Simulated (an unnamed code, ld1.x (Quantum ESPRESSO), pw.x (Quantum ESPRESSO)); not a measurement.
**pw.x on fcc Si: one setting changed**

Potential: norm-conserving Troullier–Martins (Kleinman–Bylander form), ld1.x (Quantum ESPRESSO) 7.5, LDA (PW92); core [Ne], reference 3s2 3p2; waves: 3s (bound): rc 1.85 bohr; 3p (bound): rc 2.30 bohr; 3d channel at 0.05 Ry: rc 2.35 bohr; local part: all-electron potential smoothed inside 1.55 bohr (lloc = -1); core correction: Bessel-smoothed model core inside 1.90 bohr.

The reference run (k-mesh 15³, cutoffs 50/200 Ry, Fermi–Dirac 0.01 Ry, mixing_beta 0.4, conv_thr 1e-9, no spin) gives -0.52 GPa at 13.850 Å³/atom, where all-electron LAPW gives 0.45 GPa. This run, with its own iteration cap, changes mixing_ndim to 4.

```
&control
  calculation='scf', prefix='x', pseudo_dir='./', outdir='./tmp', tstress=.true., disk_io='none'
/
&system
  ibrav=0, nat=1, ntyp=1, ecutwfc=50, ecutrho=200, nbnd=9,
  occupations='smearing', smearing='fd', degauss=0.01
/
&electrons
  conv_thr=1e-09, mixing_beta=0.4, electron_maxstep=60, mixing_ndim=4
/
ATOMIC_SPECIES
Si 1.0 Si.UPF
CELL_PARAMETERS angstrom
  0.00000000 1.90607474 1.90607474
  1.90607474 0.00000000 1.90607474
  1.90607474 1.90607474 0.00000000
ATOMIC_POSITIONS crystal
Si 0.0000 0.0000 0.0000
K_POINTS automatic
15 15 15 0 0 0
```

```bash
pw.x < Si.scf.in > Si.scf.out
```

**Question.** How does the run end?

**Answer.** It converges in 6 iterations; the free energy moves by +0.0 meV/atom and the pressure by +0.00 GPa. The result is that of the reference run.

```
Message from routine setup:
     using ibrav=0 with symmetry is DISCOURAGED, use correct ibrav instead
     lattice parameter (alat)  =       5.0939  a.u.
     unit-cell volume          =      93.4644 (a.u.)^3
     number of electrons       =         4.00
     number of Kohn-Sham states=            9
     kinetic-energy cutoff     =      50.0000  Ry
     charge density cutoff     =     200.0000  Ry
     scf convergence threshold =      1.0E-09
     Exchange-correlation= PW
     number of k points=   120  Fermi-Dirac smearing, width (Ry)=  0.0100
     iteration #  1     ecut=    50.00 Ry     beta= 0.40
     total energy              =      -8.19829548 Ry
     estimated scf accuracy    <       0.00439496 Ry
     iteration #  2     ecut=    50.00 Ry     beta= 0.40
     total energy              =      -8.19777132 Ry
     estimated scf accuracy    <       0.00129176 Ry
     iteration #  3     ecut=    50.00 Ry     beta= 0.40
     total energy              =      -8.19784179 Ry
     estimated scf accuracy    <       0.00000441 Ry
     iteration #  4     ecut=    50.00 Ry     beta= 0.40
     total energy              =      -8.19784302 Ry
     estimated scf accuracy    <       0.00000004 Ry
     iteration #  5     ecut=    50.00 Ry     beta= 0.40
     total energy              =      -8.19784303 Ry
     estimated scf accuracy    <          2.0E-09 Ry
     iteration #  6     ecut=    50.00 Ry     beta= 0.40
     the Fermi energy is    11.1200 ev
!    total energy              =      -8.19784303 Ry
     estimated scf accuracy    <          1.4E-11 Ry
     smearing contrib. (-TS)   =      -0.00197110 Ry
     The total energy is F=E-TS. E is the sum of the following terms:
     one-electron contribution =       4.79810073 Ry
     hartree contribution      =       0.02847784 Ry
     xc contribution           =      -2.83940998 Ry
     ewald contribution        =     -10.18304053 Ry
     convergence has been achieved in   6 iterations
          total   stress  (Ry/bohr**3)                   (kbar)     P=       -5.18
     Message from routine punch:
     Nothing written, as per user request (disk_io='none')
```

The run took about 5.4 s on one core of a shared server CPU.
